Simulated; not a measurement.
# Equation of state of iron, omega (AlB2-type)

These are results of DFT, LDA (PW92), plane waves (420 eV) with PAW, scalar-relativistic, not measurements. The PAW files were generated under PBE, with cores re-solved for the functional.

The cell is scaled uniformly from the relaxed one, with fractional coordinates and shape fixed. Energies are extrapolated to zero smearing, pressures are those at the given smearing. Magnetic state: spin not included.

```tsv
V (Å³/atom)	E − E₀ (meV/atom)	P (GPa)
8.577	178.9	56.48
8.967	72.1	33.32
9.357	15.8	14.80
9.747	0.0	-0.03
10.137	16.6	-11.90
10.526	59.1	-21.39
10.916	122.3	-28.95
```

(1) Fit a third-order Birch-Murnaghan equation.

Answers

(1) V₀ = 9.73 Å³/atom, B₀ = 334 GPa, B₀′ = 4.5.

Run times: 7 timed runs behind this (inputs of 3 atoms) took 2.6 to 5.2 s of wall time each (median 4.3 s), on 2 threads of Arm Neoverse V1. The hosts were shared, and the program was a development build.
